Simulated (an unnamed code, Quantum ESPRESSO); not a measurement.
# H-CC-Cl chair, 1 layer: response to a perpendicular field, part 4 of 6

Wanted: polarisability and gap of H-CC-Cl chair, 1 layer against a perpendicular field.

Quantum ESPRESSO 7.5; plane-wave DFT, PBEsol, GBRV ultrasoft pseudopotentials; geometry and cross-check by the unnamed code with PAW datasets.

So far. Step 6 (Self-consistent run: field 0.1 V/Å): The dipole goes from 0.0761 to 0.0924 e Å, 0.1624 e Å per V/Å. Step 7 (Electrostatic potential): The slope in the vacuum is 0.100 eV/Å for an applied 0.10 V/Å, as it should be.

## (8) SCF with pw.x: field 0.2 V/Å

f2.in reads:

```
&control
  prefix = 'f2'
  outdir = './out'
  pseudo_dir = './pseudo'
  calculation = 'scf'
  tprnfor = .true.
  tefield = .true.
  dipfield = .true.
/
&system
  ibrav = 0
  nat = 4
  ntyp = 3
  ecutwfc = 40
  ecutrho = 200
  occupations = 'smearing'
  smearing = 'fd'
  degauss = 0.004
  edir = 3
  emaxpos = 0.97
  eopreg = 0.04
  eamp = 0.00388938
/
&electrons
  conv_thr = 1e-09
  mixing_beta = 0.4
  electron_maxstep = 120
  mixing_mode = 'plain'
  startingpot = 'file'
/
ATOMIC_SPECIES
  Cl  35.4500  cl_pbesol_v1.4.uspp.F.UPF
  C   12.0110  c_pbesol_v1.2.uspp.F.UPF
  H   1.0080  h_pbesol_v1.4.uspp.F.UPF
CELL_PARAMETERS angstrom
  2.75987401015420 0.00000000000000 -0.00000000000000
  -1.37993700507710 2.39012100403797 0.00000000000000
  -0.00000000000000 0.00000000000000 20.35666666670000
ATOMIC_POSITIONS crystal
  Cl  0.666666666667 0.333333333333 0.418637762869
  C   0.666666666667 0.333333333333 0.505259625572
  C   0.333333333333 0.666666666667 0.528341285291
  H   0.333333333333 0.666666666667 0.582639335169
K_POINTS automatic
  12 12 1 0 0 0
```

Command:

```sh
> cp -r out/f0.save out/f2.save
> OMP_NUM_THREADS=1 mpirun -n 2 pw.x -nk 2 -in f2.in > f2.out
```

What it wrote:

```text
[banner, memory and clock lines left out]
Program PWSCF v.7.5 starts
[...]
number of electrons       =        16.00
     number of Kohn-Sham states=           12
     kinetic-energy cutoff     =      40.0000  Ry
     charge density cutoff     =     200.0000  Ry
[...]
number of k points=    74  Fermi-Dirac smearing, width (Ry)=  0.0040
[...]
Dense  grid:    43331 G-vectors     FFT dimensions: (  24,  24, 180)
[...]
The initial density is read from file :
[...]
negative rho (up, down):  1.423E-02 0.000E+00
[...]
Starting wfcs are   13 randomized atomic wfcs
[...]
negative rho (up, down):  1.426E-02 0.000E+00
[...]
estimated scf accuracy    <       0.00684254 Ry
[...]
negative rho (up, down):  1.423E-02 0.000E+00
[...]
estimated scf accuracy    <       0.01753266 Ry
[...]
negative rho (up, down):  1.423E-02 0.000E+00
[...]
estimated scf accuracy    <       0.00002539 Ry
[...]
negative rho (up, down):  1.423E-02 0.000E+00
[...]
estimated scf accuracy    <       0.00003982 Ry
[...]
negative rho (up, down):  1.423E-02 0.000E+00
[...]
estimated scf accuracy    <       0.00000572 Ry
[...]
negative rho (up, down):  1.423E-02 0.000E+00
[...]
estimated scf accuracy    <       0.00000035 Ry
[...]
negative rho (up, down):  1.423E-02 0.000E+00
[...]
estimated scf accuracy    <       0.00000044 Ry
[...]
negative rho (up, down):  1.423E-02 0.000E+00
[...]
estimated scf accuracy    <       0.00000004 Ry
[...]
negative rho (up, down):  1.423E-02 0.000E+00
[...]
estimated scf accuracy    <          3.2E-09 Ry
[...]
negative rho (up, down):  1.423E-02 0.000E+00
[...]
Computed dipole along edir(3) :
        Dipole                0.2049 Ry au,          0.5208 Debye
        Dipole field          0.0028 Ry au,
        E field amplitude [Ha a.u.]:  3.8894E-03
        Potential amp.        0.0774 Ry
        Total length         36.9298 bohr
[...]
the Fermi energy is     0.9878 ev
!    total energy              =     -57.19719538 Ry
     estimated scf accuracy    <          2.6E-10 Ry
     smearing contrib. (-TS)   =      -0.00000072 Ry
     internal energy E=F+TS    =     -57.19719466 Ry
[...]
one-electron contribution =    -547.66641810 Ry
     hartree contribution      =     277.66784017 Ry
     xc contribution           =     -17.16896470 Ry
     ewald contribution        =     229.97135960 Ry
     electric field correction =      -0.00101164 Ry
     convergence has been achieved in  10 iterations
     negative rho (up, down):  1.423E-02 0.000E+00
[...]
Total force =     0.020956     Total SCF correction =     0.000075
[...]
```

Hardware: 2 MPI ranks of Arm Neoverse V2, shared host.

Read from the output:

```
free energy                          : -778.2075 eV
Fermi energy                         : 0.9878 eV
dipole along the normal              : 0.1084 e·Å
valence top, on the run's zero       : 0.5355 eV
conduction bottom, on the run's zero : 1.399 eV
gap by band count                    : 0.8633 eV
```

The dipole goes from 0.0761 to 0.1084 e Å, 0.1616 e Å per V/Å.

## (9) Electrostatic potential

f2.pot.in reads:

```
&inputpp
  prefix = 'f2'
  outdir = './out'
  filplot = 'f2.pot.dat'
  plot_num = 11
/
```

Command:

```sh
> OMP_NUM_THREADS=1 mpirun -n 2 pp.x -in f2.pot.in > f2.pot.out
```

This step gave:

| Item | Value |
| --- | --- |
| slope of the potential above | 0.2000 eV/Å |
| upper vacuum line continued to the top atoms, over the valence top | 1.421 eV |
| slope of the potential below | 0.2000 eV/Å |
| lower vacuum line continued to the bottom atoms, over the valence top | 3.728 eV |

The slope in the vacuum is 0.200 eV/Å for an applied 0.20 V/Å, as it should be.

## (10) Band structure: field 0.2 V/Å

f2.bands.in reads:

```
&control
  prefix = 'f2.bands'
  outdir = './out'
  pseudo_dir = './pseudo'
  calculation = 'bands'
  tefield = .true.
  dipfield = .true.
/
&system
  ibrav = 0
  nat = 4
  ntyp = 3
  ecutwfc = 40
  ecutrho = 200
  occupations = 'smearing'
  smearing = 'fd'
  degauss = 0.004
  edir = 3
  emaxpos = 0.97
  eopreg = 0.04
  eamp = 0.00388938
  nbnd = 14
/
&electrons
  conv_thr = 1e-07
  mixing_beta = 0.4
  electron_maxstep = 120
  mixing_mode = 'local-TF'
/
ATOMIC_SPECIES
  Cl  35.4500  cl_pbesol_v1.4.uspp.F.UPF
  C   12.0110  c_pbesol_v1.2.uspp.F.UPF
  H   1.0080  h_pbesol_v1.4.uspp.F.UPF
CELL_PARAMETERS angstrom
  2.75987401015420 0.00000000000000 -0.00000000000000
  -1.37993700507710 2.39012100403797 0.00000000000000
  -0.00000000000000 0.00000000000000 20.35666666670000
ATOMIC_POSITIONS crystal
  Cl  0.666666666667 0.333333333333 0.418637762869
  C   0.666666666667 0.333333333333 0.505259625572
  C   0.333333333333 0.666666666667 0.528341285291
  H   0.333333333333 0.666666666667 0.582639335169
K_POINTS crystal_b
4
  0.0000000000 0.0000000000 0.0000000000 14
  0.5000000000 0.0000000000 0.0000000000 14
  0.3333333333 0.3333333333 0.0000000000 14
  0.0000000000 0.0000000000 0.0000000000 1
```

Command:

```sh
> cp -r out/f2.save out/f2.bands.save
> cp out/f2.xml out/f2.bands.xml
> OMP_NUM_THREADS=1 mpirun -n 2 pw.x -nk 2 -in f2.bands.in > f2.bands.out
```

What it wrote:

```text
[banner, memory and clock lines left out]
Program PWSCF v.7.5 starts
[citation notice left out]

[...]
bravais-lattice index     =            0
     lattice parameter (alat)  =       5.2154  a.u.
     unit-cell volume          =     906.1757 (a.u.)^3
     number of atoms/cell      =            4
     number of atomic types    =            3
     number of electrons       =        16.00
     number of Kohn-Sham states=           14
     kinetic-energy cutoff     =      40.0000  Ry
     charge density cutoff     =     200.0000  Ry
     Exchange-correlation= SLA  PW   PSX  PSC
                           (   1   4  10   8   0   0   0)

[...]
PseudoPot. # 1 for Cl read from file:
     ./pseudo/cl_pbesol_v1.4.uspp.F.UPF
     Pseudo is Ultrasoft + core correction, Zval =  7.0
     Generated by new atomic code, or converted to UPF format
     Using radial grid of  909 points,  6 beta functions with:
                l(1) =   0
                l(2) =   0
                l(3) =   1
                l(4) =   1
                l(5) =   2
                l(6) =   2
     Q(r) pseudized with  8 coefficients,  rinner =    1.300   1.300   1.300
                                                       1.300   1.300

     PseudoPot. # 2 for C  read from file:
     ./pseudo/c_pbesol_v1.2.uspp.F.UPF
     Pseudo is Ultrasoft + core correction, Zval =  4.0
     Generated by new atomic code, or converted to UPF format
     Using radial grid of  721 points,  4 beta functions with:
                l(1) =   0
                l(2) =   0
                l(3) =   1
                l(4) =   1
     Q(r) pseudized with  8 coefficients,  rinner =    1.100   1.100   1.100

     PseudoPot. # 3 for H  read from file:
     ./pseudo/h_pbesol_v1.4.uspp.F.UPF
     Pseudo is Ultrasoft, Zval =  1.0
     Generated by new atomic code, or converted to UPF format
     Using radial grid of  615 points,  2 beta functions with:
                l(1) =   0
                l(2) =   0
     Q(r) pseudized with  8 coefficients,  rinner =    0.700

     atomic species   valence    mass     pseudopotential
     Cl                7.00    35.45000     Cl( 1.00)
     C                 4.00    12.01100     C ( 1.00)
     H                 1.00     1.00800     H ( 1.00)

     No symmetry found

[...]
number of k points=    43  Fermi-Dirac smearing, width (Ry)=  0.0040
[...]
Dense  grid:    43331 G-vectors     FFT dimensions: (  24,  24, 180)

     Smooth grid:    31079 G-vectors     FFT dimensions: (  24,  24, 160)

     The potential is recalculated from file :
     ./out/f2.bands.save/charge-density

     negative rho (up, down):  1.423E-02 0.000E+00

     Adding external electric field

     Computed dipole along edir(3) :
        Dipole                0.2049 Ry au,          0.5208 Debye
        Dipole field          0.0028 Ry au,

        E field amplitude [Ha a.u.]:  3.8894E-03
        Potential amp.        0.0774 Ry
        Total length         36.9298 bohr

     Starting wfcs are   13 randomized atomic wfcs +    1 random wfcs

     Band Structure Calculation
     Davidson diagonalization with overlap

     ethr =  6.25E-10,  avg # of iterations = 57.6

     End of band structure calculation

          k = 0.0000 0.0000 0.0000 (  3845 PWs)   bands (ev):

   -20.0355 -16.7153 -10.5288  -5.4856  -3.6792  -3.6792   0.5357   0.5357
     1.3987   2.5735   2.9109   3.6307   3.8621   4.4350

          k = 0.0357 0.0206 0.0000 (  3821 PWs)   bands (ev):

   -20.0120 -16.6932 -10.5099  -5.4825  -3.8173  -3.7262   0.4118   0.5149
     1.4292   2.6024   2.9449   3.7095   3.8899   4.4687

[...]
```

Read from the output:

- valence top, on the run's zero: 0.5357 eV
- gap by band count: 0.8630 eV

Band numbers count within the set of bands kept for display. Electronic bands along the path, in eV, zero at the highest filled level of the SCF mesh; v1 is the highest filled band, c1 the lowest empty one:

| point | v4 | v3 | v2 | v1 | c1 | c2 | c3 | c4 |
| --- | --- | --- | --- | --- | --- | --- | --- | --- |
| Γ | -4.21 | -4.21 | 0.00 | 0.00 | 0.86 | 2.04 | 2.38 | 3.10 |
| halfway | -6.06 | -5.67 | -3.52 | -0.84 | 2.20 | 2.31 | 3.40 | 4.01 |
| M | -7.01 | -6.68 | -5.75 | -1.58 | 2.35 | 2.99 | 5.17 | 6.10 |
| halfway | -7.89 | -6.78 | -5.72 | -3.16 | 3.24 | 4.63 | 5.18 | 6.11 |
| K | -7.96 | -6.65 | -5.40 | -4.80 | 3.62 | 4.60 | 6.62 | 7.85 |
| halfway | -7.03 | -5.93 | -3.80 | -1.78 | 2.66 | 2.75 | 4.53 | 4.69 |
| Γ | -4.21 | -4.21 | 0.00 | 0.00 | 0.86 | 2.04 | 2.38 | 3.10 |

Upper empty bands that drop with the field can be states of the vacuum, held by the sawtooth; they depend on the cell's width.

Along this path the valence top lies at Γ and the conduction bottom at Γ.

## (11) Self-consistent run: field 0.3 V/Å

f3.in, as its differences from the input of step 8:

```diff
@@ -1,3 +1,3 @@
 &control
-  prefix = 'f2'
+  prefix = 'f3'
   outdir = './out'
@@ -21,3 +21,3 @@
   eopreg = 0.04
-  eamp = 0.00388938
+  eamp = 0.00583407
 /
```

Command:

```sh
> cp -r out/f0.save out/f3.save
> OMP_NUM_THREADS=1 mpirun -n 2 pw.x -nk 2 -in f3.in > f3.out
```

What it wrote:

```text
[banner, memory and clock lines left out]
Program PWSCF v.7.5 starts
[...]
number of electrons       =        16.00
     number of Kohn-Sham states=           12
     kinetic-energy cutoff     =      40.0000  Ry
     charge density cutoff     =     200.0000  Ry
[...]
number of k points=    74  Fermi-Dirac smearing, width (Ry)=  0.0040
[...]
Dense  grid:    43331 G-vectors     FFT dimensions: (  24,  24, 180)
[...]
The initial density is read from file :
[...]
negative rho (up, down):  1.423E-02 0.000E+00
[...]
Starting wfcs are   13 randomized atomic wfcs
[...]
negative rho (up, down):  1.426E-02 0.000E+00
[...]
estimated scf accuracy    <       0.01505476 Ry
[...]
negative rho (up, down):  1.422E-02 0.000E+00
[...]
estimated scf accuracy    <       0.04078574 Ry
[...]
negative rho (up, down):  1.422E-02 0.000E+00
[...]
estimated scf accuracy    <       0.00003972 Ry
[...]
negative rho (up, down):  1.422E-02 0.000E+00
[...]
estimated scf accuracy    <       0.00007331 Ry
[...]
negative rho (up, down):  1.423E-02 0.000E+00
[...]
estimated scf accuracy    <       0.00000900 Ry
[...]
negative rho (up, down):  1.423E-02 0.000E+00
[...]
estimated scf accuracy    <       0.00000247 Ry
[...]
negative rho (up, down):  1.423E-02 0.000E+00
[...]
estimated scf accuracy    <       0.00000216 Ry
[...]
negative rho (up, down):  1.423E-02 0.000E+00
[...]
estimated scf accuracy    <       0.00000023 Ry
[...]
negative rho (up, down):  1.423E-02 0.000E+00
[...]
estimated scf accuracy    <       0.00000003 Ry
[...]
negative rho (up, down):  1.423E-02 0.000E+00
[...]
estimated scf accuracy    <          4.7E-09 Ry
[...]
negative rho (up, down):  1.423E-02 0.000E+00
[...]
estimated scf accuracy    <          1.2E-09 Ry
[...]
negative rho (up, down):  1.422E-02 0.000E+00
[...]
Computed dipole along edir(3) :
        Dipole                0.2350 Ry au,          0.5973 Debye
        Dipole field          0.0033 Ry au,
        E field amplitude [Ha a.u.]:  5.8341E-03
        Potential amp.        0.1902 Ry
        Total length         36.9298 bohr
[...]
the Fermi energy is     1.0198 ev
!    total energy              =     -57.19805069 Ry
     estimated scf accuracy    <          2.5E-10 Ry
     smearing contrib. (-TS)   =      -0.00000031 Ry
     internal energy E=F+TS    =     -57.19805039 Ry
[...]
one-electron contribution =    -547.67774377 Ry
     hartree contribution      =     277.67981317 Ry
     xc contribution           =     -17.16950328 Ry
     ewald contribution        =     229.97135960 Ry
     electric field correction =      -0.00197611 Ry
     convergence has been achieved in  12 iterations
     negative rho (up, down):  1.422E-02 0.000E+00
[...]
Total force =     0.020407     Total SCF correction =     0.000049
[...]
```

Numbers from this step:

| Item | Value |
| --- | --- |
| free energy | -778.2191 eV |
| Fermi energy | 1.020 eV |
| dipole along the normal | 0.1244 e·Å |
| valence top, on the run's zero | 0.5165 eV |
| conduction bottom, on the run's zero | 1.482 eV |
| gap by band count | 0.9653 eV |

The dipole goes from 0.0761 to 0.1244 e Å, 0.1608 e Å per V/Å.

## (12) Potential by pp.x

f3.pot.in reads:

```
&inputpp
  prefix = 'f3'
  outdir = './out'
  filplot = 'f3.pot.dat'
  plot_num = 11
/
```

Command:

```sh
> OMP_NUM_THREADS=1 mpirun -n 2 pp.x -in f3.pot.in > f3.pot.out
```

Numbers from this step:

```
slope of the potential above                                          : 0.3000 eV/Å
upper vacuum line continued to the top atoms, over the valence top    : 1.412 eV
slope of the potential below                                          : 0.3000 eV/Å
lower vacuum line continued to the bottom atoms, over the valence top : 3.822 eV
```

The slope in the vacuum is 0.300 eV/Å for an applied 0.30 V/Å, as it should be.

Each curve counts from the valence top of its own run.

The runs together. The potential energy by z:

```
z (Å)  potential at 0 V/Å (eV)  potential at 0.1 V/Å (eV)  potential at 0.2 V/Å (eV)  potential at 0.3 V/Å (eV)
    0                     3.02                       2.66                       2.30                       1.94
    1                     3.54                       2.88                       2.22                       1.57
    2                     3.54                       2.98                       2.42                       1.87
    3                     3.54                       3.08                       2.62                       2.17
    4                     3.54                       3.18                       2.82                       2.47
    5                     3.54                       3.28                       3.02                       2.76
    6                     3.54                       3.38                       3.22                       3.06
    7                     3.31                       3.24                       3.18                       3.11
    8                    -6.30                      -6.30                      -6.31                      -6.32
    9                    -8.93                      -8.93                      -8.93                      -8.93
   10                    -10.3                      -10.3                      -10.3                      -10.2
   11                    -11.2                      -11.2                      -11.1                      -11.1
   12                    -1.37                      -1.33                      -1.28                      -1.24
   13                     1.31                       1.42                       1.52                       1.63
   14                     1.44                       1.64                       1.84                       2.05
   15                     1.45                       1.75                       2.05                       2.35
   16                     1.45                       1.85                       2.25                       2.65
   17                     1.45                       1.95                       2.45                       2.95
   18                     1.45                       2.05                       2.65                       3.25
   19                     1.45                       2.15                       2.85                       3.55
   20                     2.11                       2.40                       2.71                       3.01
```

(Continued in part 5 of 6.)

[Logs are printed without paths, hosts, clocks, repeated set-up lines and the standing remarks that a program may print on its own settings, such as how far it seeks lower states.]

[Hosts, paths, dates, database ids (printed as entryN), source tags and the programs' standing remarks are cut or masked in the printed files.]

[Maps of the electrostatic potential energy from the unnamed code leave out the sawtooth potential of an applied field or a dipole correction, so their vacuum need not be flat; planar profiles and work functions include it.]
